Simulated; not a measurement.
A free-standing buckled honeycomb monolayer of PSb, relaxed with r2SCAN in a PAW code. In-plane lattice: a = 3.715 Å, b = 3.715 Å, γ = 120.0°; thickness between the outer nuclei 1.41 Å. P has 3 Sb at 2.57 Å; Sb has 3 P at 2.57 Å.

The axes x, y and z are those of this cell:
```yaml
crystal:
  lattice:
    - [3.71462, 0.00000, 0.00000]
    - [-1.85731, 3.21695, 0.00000]
    - [0.00000, 0.00000, 26.48972]
  atoms:
    - { symbol: P, position: [0.33333, 0.66667, 0.31956] }
    - { symbol: Sb, position: [0.66667, 0.33333, 0.37297] }
```
Two periodic directions, a and b.

Unstrained: PBE gives an indirect gap of 1.786 eV, from Γ to Γ–M (0.67 of the way from Γ); the least direct gap is 2.045 eV at Γ–M (0.60 of the way from Γ). The r2SCAN gap is indirect, 2.072 eV (Γ to Γ–M (0.67 of the way from Γ)), below the direct gap of 2.325 eV at Γ–M (0.60 of the way from Γ). The HSE06 gap is indirect, 2.404 eV (Γ to Γ–M (0.67 of the way from Γ)), below the direct gap of 2.723 eV at Γ–M (0.60 of the way from Γ). Meshes: PBE 12×12×1, r2SCAN 12×12×1, HSE06 6×6×1. Strains are changes of length per length. After each strain the atoms were relaxed again with r2SCAN in this cell and within any symmetry left, so distortions that break it or need a larger cell weren't tested; points keep the names that they have in the unstrained zone. No spin polarisation. The prototype was imposed, so other structures may be more stable.

Task: Estimate what uniaxial +4.0 % along x, other directions held does to the gap.

Result: PBE: the gap goes from 1.786 to 1.500 eV (-0.286 eV); the edges go from Γ → Γ–M (0.67) to (-0.094, 0.255, 0) → Γ–M (0.66); with PBE the top three valence levels at Γ, grouped 2+1 from the top over 266 meV, become 1+1+1 over 302 meV.

Task: Apply in-plane biaxial -5.0 %. How far does the gap move, against the unstrained cell?

Result: PBE: the gap goes from 1.786 to 1.073 eV (-0.713 eV); the edges go from Γ → Γ–M (0.67) to Γ → K; with r2SCAN the top three valence levels at Γ, grouped 2+1 from the top over 240 meV, become 2+1 over 1390 meV. r2SCAN: the gap goes from 2.072 to 1.286 eV (-0.786 eV); the edges go from Γ → Γ–M (0.67) to Γ → K. HSE06: the gap goes from 2.404 to 1.621 eV (-0.783 eV); the edges go from Γ → Γ–M (0.67) to Γ → K. The r2SCAN energy rises by 67.3 meV an atom.

Task: Apply in-plane biaxial +1.0 %. How far does the gap move, against the unstrained cell?

Result: PBE: the gap goes from 1.786 to 1.786 eV (0.000 eV); the edges go from Γ → Γ–M (0.67) to (-0.135, 0.266, 0) → Γ–M (0.66); with PBE the top three valence levels at Γ, grouped 2+1 from the top over 266 meV, become 2+1 over 84 meV.

Task: Estimate what in-plane biaxial +5.0 % does to the gap.

Result: PBE: the gap goes from 1.786 to 1.343 eV (-0.443 eV); the edges go from Γ → Γ–M (0.67) to (-0.104, 0.198, 0) → Γ; with r2SCAN the top three valence levels at Γ, grouped 2+1 from the top over 240 meV, become 1+2 over 602 meV. r2SCAN: the gap goes from 2.072 to 1.672 eV (-0.400 eV); the edges go from Γ → Γ–M (0.67) to (-0.104, 0.198, 0) → Γ. HSE06: the gap goes from 2.404 to 2.054 eV (-0.350 eV); the edges go from Γ → Γ–M (0.67) to (-0.104, 0.198, 0) → Γ. The r2SCAN energy rises by 53.6 meV an atom.

No spin-orbit coupling is included; it can move band edges with weight on the heavy atoms by tenths of an eV.

Where an edge lies off the special points, it is a point of the mesh or the k point where a search put PBE's edge or least direct gap, reused for the other functionals, whose own edges may lie a little apart.

Coordinates of k points refer to the reciprocal vectors of the primitive cell of the runs.

The meshes of the hybrids are coarse, so their gaps aren't converged to the digits shown.

For some runs the program warns that the potential is rough where the density is thin, which bears on empty states near the vacuum.

The splittings at Γ are without spin-orbit coupling, which is tenths of an eV in such compounds, regroups them and changes the shifts of the gap.

Wall time of the runs with 2 atoms in the input: PBE single point (5 runs), 2.9 to 6.1 s each; r2SCAN single point (3 runs), 6.7 to 8.7 s each; HSE06 single point (3 runs), 53 to 73 s each. They ran on 4 threads of Arm Neoverse V2. Launch command: `dft run input.yaml --threads 4 --pin off --max-ram 5529MiB --backend cpu --events-out ev --progress --plain --runs-dir out`. The times give a sense of scale, and aren't a controlled comparison. The hosts were shared, so the times are rough. The program was a development build.
